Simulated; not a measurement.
Computed with DFT PBE, scalar-relativistic, plane waves, PAW. All cells share a 420 eV cutoff and Γ-centred k meshes spaced at most about 0.3 Å⁻¹ (about 0.25 or finer for metals, 2π included). No spin polarisation.

Each guess is relaxed in cell and atoms at zero pressure, on a coarse mesh first where it starts far from rest and then on a converged one. The steps can't lower the symmetry of the start, but it can rise. Energies are static (0 K, no zero-point motion).

Two unrelaxed guesses for LiP2:

A.

```cif
data_structure
_symmetry_space_group_name_H-M 'P4/mmm'
_symmetry_Int_Tables_number 123
_cell_length_a 4.6569
_cell_length_b 4.6569
_cell_length_c 4.6569
_cell_angle_alpha 90.000
_cell_angle_beta 90.000
_cell_angle_gamma 90.000
_cell_volume 100.99
loop_
_atom_site_label
_atom_site_type_symbol
_atom_site_symmetry_multiplicity
_atom_site_Wyckoff_symbol
_atom_site_fract_x
_atom_site_fract_y
_atom_site_fract_z
_atom_site_occupancy
Li1 Li 1 a 0.00000 0.00000 0.00000 1
P1 P 2 f 0.50000 0.00000 0.00000 1
```

B.

```cif
data_structure
_symmetry_space_group_name_H-M 'P4/mbm'
_symmetry_Int_Tables_number 127
_cell_length_a 5.9667
_cell_length_b 5.9667
_cell_length_c 2.3648
_cell_angle_alpha 90.000
_cell_angle_beta 90.000
_cell_angle_gamma 90.000
_cell_volume 84.19
loop_
_atom_site_label
_atom_site_type_symbol
_atom_site_symmetry_multiplicity
_atom_site_Wyckoff_symbol
_atom_site_fract_x
_atom_site_fract_y
_atom_site_fract_z
_atom_site_occupancy
Li1 Li 2 a 0.50000 0.50000 0.00000 1
P1 P 4 g 0.86318 0.63682 0.00000 1
```

Task: Do they relax into the same structure? If not, which is lower?

Result: No. B ends lower, by 0.41 eV/atom. A: P4/mmm at 33.7 Å³/atom → P4/mmm at 19.1 Å³/atom; B: P4/mbm at 14.0 Å³/atom → P4/mbm at 17.2 Å³/atom. Counting P atoms around Li (those within 1.25 times the shortest such distance or 1.15 times the sum of covalent radii), the end of A and the end of B both have Li 4. The end of A holds P–P chains (shortest 2.22 Å); the end of B holds P–P pairs (shortest 2.15 Å). End of A. Conventional cell: a = 5.083 Å, c = 2.218 Å. Li has 2 Li at 2.22 Å and 4 P at 2.54 Å; P is surrounded by 2 P at 2.22 Å and 2 Li at 2.54 Å. End of B. Conventional cell: a = 6.410 Å, c = 2.515 Å. Li is surrounded by 2 Li at 2.51 Å and 4 P at 2.56 Å; P has 1 P at 2.15 Å, 2 P at 2.51 Å and 2 Li at 2.56 Å.

Ends held by symmetry can be saddle points. In P4/mmm an odd number of electrons in the primitive cell allows no gap without spin; a larger cell or a magnetic state could open one.
